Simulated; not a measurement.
The calculation used DFT PBE, scalar-relativistic, plane waves, PAW. Cutoff 420 eV, Γ-centred meshes of about 0.25 Å⁻¹ or finer for metals and 0.3 Å⁻¹ for insulators (2π included), Gaussian smearing. No spin polarisation.

These are static total energies at zero pressure.

Compare these two cells of Be3Te2Se, each relaxed at this level.

A. Space group P3m1 (No. 156), trigonal, a = 3.899 Å, c = 9.536 Å. Around Be on its first site lie 4 Te at 2.41–2.44 Å; around Be on its second site lie 1 Se at 2.24 Å and 3 Te at 2.41 Å; Be on its third site is surrounded by 3 Se at 2.35 Å and 1 Te at 2.45 Å; Te on its first site is surrounded by 4 Be at 2.41–2.44 Å; Se is surrounded by 4 Be at 2.24–2.35 Å; 1 more site not described.

B. Space group P6_3mc (No. 186), hexagonal, a = 3.886 Å, c = 19.204 Å. Around Be on its first site lie 1 Se at 2.25 Å and 3 Te at 2.41 Å; Be on its second site has 4 Te at 2.41–2.45 Å; Be on its third site is surrounded by 3 Se at 2.34 Å and 1 Te at 2.46 Å; around Te on its first site lie 4 Be at 2.41–2.45 Å; around Se lie 4 Be at 2.25–2.34 Å; 1 more site not described.

Question: Which would you expect to be lower, and how large is the difference?

Answer: A is lower, by 6 meV/atom. A has Te and Se ordered on zinc blende sites, space group P3m1 (No. 156), 20.9 Å³/atom and a gap of 1.88 eV on its mesh; B has Te and Se ordered on wurtzite sites, space group P6_3mc (No. 186), 20.9 Å³/atom and a gap of 2.05 eV. Both come from trial cells of a structure search, whose lowest cell (Imm2, 20.8 Å³/atom) lies 13 meV/atom below the lower of the two.

These runs have no spin–orbit coupling, which can matter for Te. Kohn–Sham gaps at this level usually fall short of measured ones. The missing spin–orbit coupling can work the other way here. Cells relaxed within their symmetry can be saddle points. Some types were kept out of the candidates beforehand, so the set may lack a known form.

Time and hardware: 3 of the runs behind this (PBE cell relaxation; inputs of 6 to 12 atoms) took 52 s to 2.1 min of wall time each, on one thread of Intel Xeon 6975P-C (Granite Rapids). Launch command: `dft run input.yaml --threads 1 --pin off --max-ram 2560MiB --backend cpu --events-out ev --progress --plain --runs-dir out`. The hosts were shared, and the program was a development build.
